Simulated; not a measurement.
Ti₂Ag: from a trial structure to a relaxed crystal

These are results of DFT PBE, scalar-relativistic, plane waves, PAW, not measurements.

The start puts Ti₂Ag on the cadmium chloride structure type (R-3m, No. 166), with Ag in place of Cd, Ti in place of Cl, at a guessed volume.

The final relaxation ran on this input, with the default PAW datasets:

```yaml
crystal:
  lattice:
    - [1.4635386165, 0.8449744142, 7.0759097461]
    - [-1.4635386165, 0.8449744142, 7.0759097461]
    - [0.0, -1.6899488284, 7.0759097461]
  atoms:
    - { symbol: Ti, position: [0.7813564644, 0.7813564644, 0.7813564644] }
    - { symbol: Ti, position: [0.2186435356, 0.2186435356, 0.2186435356] }
    - { symbol: Ag, position: [0.0, 0.0, 0.0] }
basis:
  ecutwfc: 420
kpoints:
  mp_grid: { grid: [18, 18, 18] }
hamiltonian:
  xc: pbe
scf:
  occupations: { method: gaussian, width: 0.1 }
output:
  forces: true
  stress: true
  eigenvalues: true
relax:
  adjacent_minimum: "off"
  f_tol: 0.01
  max_steps: 80
  cell: { stress_tol: 0.05 }
```

Launched as:

```bash
dft run input.yaml --threads 1 --pin off --max-ram 2560MiB --backend cpu --events-out ev --progress --plain --runs-dir out
```

It took 110 s on 1 thread of AMD EPYC 7B13 (Zen 3), on a shared host, peak memory 0.91 GiB.

The program printed at the end:

```
SCF converged after 9 iterations
Free energy (F): -12589.752206 eV
Harris-Foulkes:  -12589.752206 eV  (|F-HF|=0.00e0)
Internal energy: -12589.737819 eV  (E = F + TS)
E sigma→0 (E₀):  -12589.745012 eV
Entropy (-TS):   -0.014388 eV (-4.796 meV/atom)
Fermi energy:    14.553335 eV
--- Per-component energies (eV) ---
  E_band       = -580.195958
  E_kinetic    = 1070.977844
  E_local      = -4228.451564  (includes V_loc(G=0)·N_el)
  E_nonlocal   = 94.944232
  E_hartree    = 1856.230401
  E_xc         = -380.063790
  E_vxc        = -479.143485  (∫ρ·V_xc dr)
  E_paw        = -5995.739033  (= ΣΔE_a)
  E_vpaw       = -750.984324  (= ΣTr[D̂ρ^β])
  E_aug_tail   = 0.000537  (compensation charges beyond the density's cutoff)
  E_ewald      = -5007.636446
  E_smearing   = -0.014388  (= −TS)
  E_closure    = 0.000000  (closes the sum)
  Σ components = -12589.752206   (vs F -12589.752206, Δ=0.00e0)
--- Forces (eV/Å), atoms counted from 1 ---
  atom   1  Ti     0.00000000     0.00000000    -0.00031751
  atom   2  Ti     0.00000000     0.00000000     0.00031751
  atom   3  Ag     0.00000000     0.00000000     0.00000000
  max |Σ_I F_I| component: 5.42e-20 eV/Å
--- Stress (GPa, compression-positive) ---
       -0.012997       0.000000       0.000000
        0.000000      -0.012997       0.000000
        0.000000       0.000000       0.028841
  P = ⅓ Tr σ = 0.0009 GPa (0.009 kbar)
--- Relaxed structure (3 steps of the walk, 3 accepted, 1 SCFs on fresh bases) ---
  F+E_penalty+E_count = -12589.75220632 eV   max|allowed force component| = 3.175e-4 eV/Å   (the final SCF, on the basis selected at the relaxed cell)
  cell:  # Å, volume = 52.3674 Å³
    - [1.459987, 0.842924, 7.092060]
    - [-1.459987, 0.842924, 7.092060]
    - [0.000000, -1.685848, 7.092060]
  atoms:
    - { symbol: Ti, position: [0.781631, 0.781631, 0.781631] }
    - { symbol: Ti, position: [0.218369, 0.218369, 0.218369] }
    - { symbol: Ag, position: [0.000000, 0.000000, 0.000000] }
```

Absolute energies hang on the potentials; compare differences alone.

The result has space group R-3m (No. 166). Around Ti lie 9 Ti at 2.77–2.92 Å and 3 Ag at 2.97 Å; Ag has 6 Ag at 2.92 Å and 6 Ti at 2.97 Å.

Against the elements it lies at 0.05 eV/atom. Energies over the elements count from the elements' standard structures at the same level, with no empirical corrections.

The k mesh leaves about 4 meV/atom of noise in metals.

Symmetry constrained the relaxation, so the result can be a saddle point.